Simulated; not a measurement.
**GdBr₃ (ReO3-type structure)**

Level of theory: DFT, PBE+U (U_eff = 6 eV on Gd 4f), scalar-relativistic, collinear spin; plane waves to 420 eV with PAW datasets, Γ-centred 4×4×4 mesh, 0.05 eV Gaussian smearing; PAW files: the program's generated set soft_2.

```yaml
crystal:
  lattice:
    - [5.66159, 0.00000, 0.00000]
    - [0.00000, 5.66159, 0.00000]
    - [0.00000, 0.00000, 5.66159]
  atoms:
    - { symbol: Gd, position: [0.00000, 0.00000, 0.00000] }
    - { symbol: Br, position: [0.50000, 0.00000, 0.00000] }
    - { symbol: Br, position: [0.00000, 0.00000, 0.50000] }
    - { symbol: Br, position: [0.00000, 0.50000, 0.00000] }
```

This is a trial structure; measured cells of the compound in the Crystallography Open Database are in space group C2/m. The ideal cubic cell shuts out tilts of the octahedra, which such structures often take.

The geometry is fixed. Moments are started on Gd in several ways. q is the propagation vector of an order in a doubled cell, in units of this cell's reciprocal vectors; doubled cells take an equivalent mesh or are counted from a ferromagnetic run in the same cell, unless said otherwise. Energies count from the first row, the state in which the cell was relaxed.

The starts:
- ferromagnetic
- no spin polarisation
- antiparallel, q = (0, 0, 1/2)
- antiparallel, q = (0, 1/2, 1/2)
- antiparallel, q = (1/2, 1/2, 1/2)

(1) Which start ends lowest?

Answer:

(1) None is resolved: all magnetic starts end within 0.5 meV/atom of each other.

```json
{"start": "ferromagnetic", "largest typed moment (μB)": "7.68*", "ΔE (meV/atom)": "0.0", "gap on the mesh (eV)": "2.92", "P (GPa)": "0.0", "final spin moments (μB)": "Gd 6.99"}
{"start": "no spin polarisation", "largest typed moment (μB)": "0.00", "ΔE (meV/atom)": "2679.5", "gap on the mesh (eV)": "metal", "P (GPa)": "0.6", "final spin moments (μB)": "none"}
{"start": "antiparallel, q = (0, 0, 1/2)", "largest typed moment (μB)": "7.00*", "ΔE (meV/atom)": "-0.2", "gap on the mesh (eV)": "2.93", "P (GPa)": "0.0", "final spin moments (μB)": "Gd 6.99, -6.99"}
{"start": "antiparallel, q = (0, 1/2, 1/2)", "largest typed moment (μB)": "7.00", "ΔE (meV/atom)": "-0.3", "gap on the mesh (eV)": "3.17", "P (GPa)": "0.0", "final spin moments (μB)": "Gd 6.99, -6.99"}
{"start": "antiparallel, q = (1/2, 1/2, 1/2)", "largest typed moment (μB)": "7.00", "ΔE (meV/atom)": "-0.5", "gap on the mesh (eV)": "3.20", "P (GPa)": "0.0", "final spin moments (μB)": "Gd 6.99, -6.99"}
```

A star marks runs that didn't start from the typed moments alone: they went on from the state of an earlier run.

The row without spin polarisation prices the pairing of the open shell's electrons, in one of several fillings that the shell can take under U, not a magnetic ordering energy.

Only orders that fit these small cells were tried, so the real crystal's order may be another.

Hund's first rule gives Gd³⁺ with 7 f electrons 7 unpaired spins, a spin moment of 7 μB; the run has 6.99 μB on Gd (atomic spheres) and 7.05 f electrons on orthogonalised orbitals. The moment is close to the ion's, so in this run the shell is localised and nearly fully polarised.

Spin–orbit coupling, which matters for such heavy elements, is left out. The run wasn't fully tested for a lower electronic state. Site moments are of spin, integrated over atomic spheres.

Timing: 7 of the runs behind this (inputs of 4 to 8 atoms) took 3.5 to 35 s of wall time each (median 13 s), on 2 threads of Arm Neoverse V2. Launch command: `dft run input.yaml --threads 2 --pin off --max-ram 2662MiB --backend cpu --events-out ev --progress --plain --runs-dir out`. The hosts were shared with other jobs. The program was a development build.
